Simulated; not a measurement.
## How long does this run take?

```yaml
crystal:
  lattice:
    - [5.11075, -4.5907, 0.0]
    - [5.11075, 4.5907, 0.0]
    - [-1.6477036421, 0.0, 5.3448891773]
  atoms:
    - { symbol: Na, position: [0.6944661853, 0.3055338147, 0.25] }
    - { symbol: Na, position: [0.3055338147, 0.6944661853, 0.75] }
    - { symbol: In, position: [0.1021601332, 0.8978398668, 0.25] }
    - { symbol: In, position: [0.8978398668, 0.1021601332, 0.75] }
    - { symbol: Ge, position: [0.2013076907, 0.3835109915, 0.245371273] }
    - { symbol: Ge, position: [0.6164890085, 0.7986923093, 0.254628727] }
    - { symbol: Ge, position: [0.7986923093, 0.6164890085, 0.754628727] }
    - { symbol: Ge, position: [0.3835109915, 0.2013076907, 0.745371273] }
    - { symbol: O, position: [0.094525783, 0.6191246106, 0.3445037299] }
    - { symbol: O, position: [0.3808753894, 0.905474217, 0.1554962701] }
    - { symbol: O, position: [0.905474217, 0.3808753894, 0.6554962701] }
    - { symbol: O, position: [0.6191246106, 0.094525783, 0.8445037299] }
    - { symbol: O, position: [0.0278088586, 0.1958933539, 0.1446978126] }
    - { symbol: O, position: [0.8041066461, 0.9721911414, 0.3553021874] }
    - { symbol: O, position: [0.9721911414, 0.8041066461, 0.8553021874] }
    - { symbol: O, position: [0.1958933539, 0.0278088586, 0.6446978126] }
    - { symbol: O, position: [0.3351030418, 0.3917105407, 0.0071255481] }
    - { symbol: O, position: [0.6082894593, 0.6648969582, 0.4928744519] }
    - { symbol: O, position: [0.6648969582, 0.6082894593, 0.9928744519] }
    - { symbol: O, position: [0.3917105407, 0.3351030418, 0.5071255481] }
kpoints:
  mp_grid: { grid: [4, 4, 4] }
scf:
  occupations: { method: fermi_dirac, width: 0.02 }
hamiltonian:
  xc: pbe
  pseudopotentials: { kind: paw_fr }
output:
  forces: true
  stress: true
  populations: true
  efg:
    quadrupole_moments_barn: { Na: 0.104, In: 0.772, Ge: -0.196, O: -0.02558 }
    contact_densities: true
magnetization:
  noncollinear: true
  spin_orbit: true
```

```sh
dft run input.yaml --threads 1 --pin off --max-ram 3072MiB --backend cpu --events-out ev --progress --plain --runs-dir out
```

It runs on 1 thread of Arm Neoverse V2 (aarch64; 8 cores open to the job, memory cap 3.0 GiB, no GPU), a shared host with a load of 0.8 a core.

Q: Estimate the wall time and the peak memory.

A: About 12 min of wall time (12 min of CPU time) and 2.3 GiB. The run holds 172 valence electrons in 212 bands, about 4895 plane waves a k-point and 24 irreducible k-points, and took 11 SCF iterations. Times on a shared host vary by tens of per cent.
